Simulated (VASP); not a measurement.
# SnGe (strained zincblende): one PBE single-point calculation in two programs

```yaml
crystal:
  lattice:
    - [0.00000, 3.06559, 3.06559]
    - [3.13518, 0.00000, 3.06559]
    - [3.13518, 3.06559, 0.00000]
  atoms:
    - { symbol: Sn, position: [0.00000, 0.00000, 0.00000] }
    - { symbol: Ge, position: [0.25000, 0.25000, 0.25000] }
```

Each program uses its own PAW datasets. VASP's cell holds 28 valence electrons and the unnamed code's 28. The unnamed code's stress includes a Pulay correction; VASP's doesn't.

Cutoffs: 520 eV in VASP, 420 eV in the unnamed code. k meshes: 8×8×8 and 8×8×8.

|  | VASP | unnamed code |
| --- | --- | --- |
| gap between bands v and c | -0.16 eV (bands overlap: a metal) | -0.16 eV (bands overlap: a metal) |
| least direct gap | 0.00 eV | 0.00 eV |
| pressure | 0.8 GPa | 0.9 GPa |

Band v is the last that the valence electrons fill when counted band by band, and c is the next. Levels in eV from the top of v, the unnamed code:

```csv
point,v−1,v,c,c+1
Γ,-0.15,0.00,0.00,2.28
X,-2.71,-2.70,0.53,0.91
K,-3.65,-2.33,1.01,3.42
L,-1.34,-1.17,-0.16,3.35
W,-3.33,-3.27,3.39,3.40
```

VASP:

```
point    v−1      v      c   c+1
    Γ  -0.15   0.00   0.00  2.28
    X  -2.71  -2.70   0.53  0.91
    K  -3.65  -2.33   1.01  3.42
    L  -1.34  -1.17  -0.16  3.35
    W  -3.33  -3.27   3.39  3.40
```

Cost: the PBE single point behind this (2 atoms in its input) took 30 s of wall time on one MPI rank of Intel Xeon 6975P-C. The command was `mpirun -np 1 vasp_std`. The host was shared, so the time is rough.
